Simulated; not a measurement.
GaBSb2 as one 4-atom ordering (P-4m2) on the zincblende lattice, relaxed with r2SCAN, was run in a PAW code under altered settings. All numbers are computed, without spin polarisation but where a row says otherwise.

```
CELL_PARAMETERS angstrom
3.99420 0.00000 0.00000
0.00000 3.99420 0.00000
0.00000 0.00000 5.80038
ATOMIC_POSITIONS crystal
B 0.00000 0.00000 0.00000
Sb 0.00000 0.50000 0.21729
Ga 0.50000 0.50000 0.50000
Sb 0.50000 0.00000 0.78271
```

The base run's other keys:
```yaml
kpoints:
  mp_grid: { grid: [4, 4, 2] }
hamiltonian:
  xc: hse06
scf:
  occupations: { method: fermi_dirac, width: 0.02 }
  n_extra_bands: 5
```

It takes 28 iterations with 1819 plane waves at 420 eV and 12 k points, and leaves a mean stress of -0.29 GPa. The gap over this mesh is 0.357 eV. It ran on 4 threads of Intel(R) Xeon(R) 6975P-C (Granite Rapids), with other jobs on the host.

Outcomes, with energy and stress as changes against the base:

| setting | outcome | ΔF (meV/atom) | Δ mean stress (GPa) | gap on the mesh (eV) | iterations | wall time |
| --- | --- | --- | --- | --- | --- | --- |
| PBE hybrid, exx coeff 0.75, unscreened | converged | – | -4.0 | 3.606 | 36 | 15 s |
| hamiltonian.xc: lc_wpbe | converged | – | -4.5 | 4.380 | 42 | 18 s |
| scf.occupations: fermi_dirac 0.05 | converged | -0.1 | 0.0 | 0.353 | 25 | 13 s |

A dash marks a value that wasn't obtained or can't be compared. Stress is positive in compression. The base took 11 s. The base's mesh is coarse for a hybrid, so its own values aren't converged.

- PBE hybrid, exx coeff 0.75, unscreened. That is 75 % exact exchange, at all ranges, against HSE06's 25 % screened at 0.208 1/Å. The mean stress moves by -4.0 GPa and the gap on the mesh by +3.249 eV (to 3.606). Totals of different functionals aren't comparable.
- hamiltonian.xc: lc_wpbe. The mean stress moves by -4.5 GPa and the gap on the mesh by +4.023 eV (to 4.380). It's another functional on the same cell, so totals aren't comparable.

Within 1 meV an atom, 0.1 GPa and 0.005 eV of the base stay: scf.occupations: fermi_dirac 0.05.

Spin-orbit coupling is left out, which matters wherever the heavy atoms make up the band edges.

The stress of a hybrid is loosely converged in these runs.

The meshes of the hybrids are coarse, so their gaps aren't converged to the digits shown.
